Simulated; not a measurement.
**Li started midway between two neighbours in rocksalt PbTe, 65 atoms, charge +1**

All numbers come from an electronic-structure code (PAW, plane waves, no spin–orbit coupling) at the single k point (¼, ¼, ¼) without its symmetry partners. The atoms were relaxed with PBEsol in a fixed cell; other functionals are single points on those atoms unless said otherwise. The valence top and gap of the host come from its small cell on a dense mesh, with the band extrema sought between the mesh points, lined up by the mean potential, PBEsol gap 0.64 eV, r²SCAN gap 0.99 eV. The charge correction uses an assumed dielectric constant of 400.

Cell: a = 12.880 Å, b = 12.880 Å, c = 12.880 Å, α = 90.00°, β = 90.00°, γ = 90.00°.

Nearest atoms after relaxation, from the placed atom (for vacancies from the middle of the vacant sites): Te at 2.74 Å, Te at 2.75 Å, Te at 2.75 Å, Te at 2.76 Å, Pb at 3.04 Å, Pb at 3.05 Å, Pb at 3.05 Å, Pb at 3.05 Å.

Chemical potentials μ are those of reference phases of the elements at zero temperature by the same functional (the usual solids, diamond for C, grey Sn, and the molecules H2, N2, O2, F2, Cl2, Br2 and S8).

```
functional  E(defect) − E(host) − Σ nμ + q·E_VBM (eV)  monopole (eV)  alignment (eV)  formation energy at E_F = VBM (eV)  moment (μB)             wall time, shared host
    PBEsol                                      -1.23           0.00            0.01                               -1.22  0 (no spin)  21 s on NVIDIA GB200 (relaxation)
    r²SCAN                                      -1.18           0.00            0.02                               -1.16  0 (no spin)              6.5 s on NVIDIA GB200
```

(1) How does the monopole term follow by hand for this cubic cell?

r²SCAN one-electron levels near the gap (the ten most localised at most), from the host's valence top, not corrected for the charge's images:

| level (eV) | spin | filling | atoms sharing it | element of the atom with most weight |
| --- | --- | --- | --- | --- |
| -0.24 | both | 2.00 | 53.7 | spread |
| -0.20 | both | 2.00 | 47.2 | spread |
| -0.20 | both | 2.00 | 47.3 | spread |
| -0.19 | both | 2.00 | 41.9 | spread |

All elements are taken at their own reference at once; growth conditions shift these energies, within the limits that competing phases set.

One k point and a cell of this size can leave errors of several tenths of an eV in such numbers.

Answers

(1) q²·α·e²/(4πε₀)/(2εL) with the Madelung constant α = 2.837 and e²/4πε₀ = 14.40 eV·Å: 1 × 2.837 × 14.40 / (2 × 400 × 12.880) = 0.00 eV.
